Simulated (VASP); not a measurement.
Input of a VASP 6.6.1 run:

INCAR

```
SYSTEM = RbSi
  ALGO = Normal
  EDIFF = 1E-7
  ENCUT = 520
  GGA = PE
  ISIF = 2
  ISMEAR = -1
  LASPH = .TRUE.
  LCHARG = .FALSE.
  LREAL = .FALSE.
  LWAVE = .FALSE.
  NBANDS = 14
  NELM = 80
  PREC = Accurate
  SIGMA = 0.05
```

KPOINTS

```
k-points
0
G
  7 7 7
  0 0 0
```

File POSCAR:

```
RbSi
1.0
    4.0134324700      0.0000000000      0.0000000000
    0.0000000000      4.0134324700      0.0000000000
    0.0000000000      0.0000000000      4.0134324700
Rb Si
1 1
Direct
    0.0000000000      0.0000000000      0.0000000000
    0.5000000000      0.5000000000      0.5000000000
```

Potentials or basis: VASP PAW PBE potentials, release 64 (Rb_sv, Si).

Command:

```sh
$ cat potpaw_PBE.64/Rb_sv/POTCAR potpaw_PBE.64/Si/POTCAR > POTCAR
$ mpirun -np 1 vasp_std > vasp.out
```

Estimate the pressure.

1.0 GPa.

Estimate the band gap on the k mesh.

none (metal or under the smearing width).

The PBE single point behind this (2 atoms in its input) took 24 s (wall time) on one MPI rank of Intel Xeon Platinum 8375C (Ice Lake). The host was shared with other jobs, which can slow a run.
